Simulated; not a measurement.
**SiSO: a layer's gap in an electric field**

A free-standing slab of SiSO, 3 atoms in a cell of 2.992 × 2.992 Å, 2.25 Å thick (1T type), built from a prototype, its stability not tested in these runs. The program: PBE+D3(BJ), PAW, 420 eV, 12×12×1 mesh. A field x is applied in the vacuum along the normal, positive from the S side to the O side, atoms held; the gap is the least over mesh and band path.

| x (V/Å) | gap y (eV) |
| --- | --- |
| -0.20 | 1.232 |
| 0.10 | 1.281 |
| 0.20 | 1.296 |
| 0.35 | ? |

Fit y = E0 + c1 x + c2 x² to the other rows, say what c1 and c2 tell, and predict the missing gap.

As many rows as coefficients, so the curve passes through them. y = 1.265 + 0.1600 x − 0.03333 x². The linear term, 0.160 eV per V/Å, needs a layer whose two sides differ, so that the two edge states have their centres apart along the normal; the quadratic term, 4 meV at the largest field, is too small for rows at 1 meV to fix. At x = 0.35 the fit asked for gives 1.317 eV. The run gave 1.317 eV, the same to the digits shown. The form still works here, 37 % of the fitted range beyond its end.

Semilocal functionals give gaps under the measured ones; changes of the gap mostly carry over better.

Cost: 4 timed runs behind this (PBE+D3(BJ) single point; inputs of 3 atoms) took 14 to 15 s of wall time each, on one thread (processor not recorded). Launch command: `dft run input.yaml --threads 1 --pin off --max-ram 3072MiB --backend cpu --events-out ev --progress --plain --runs-dir out`. The program was a development build.
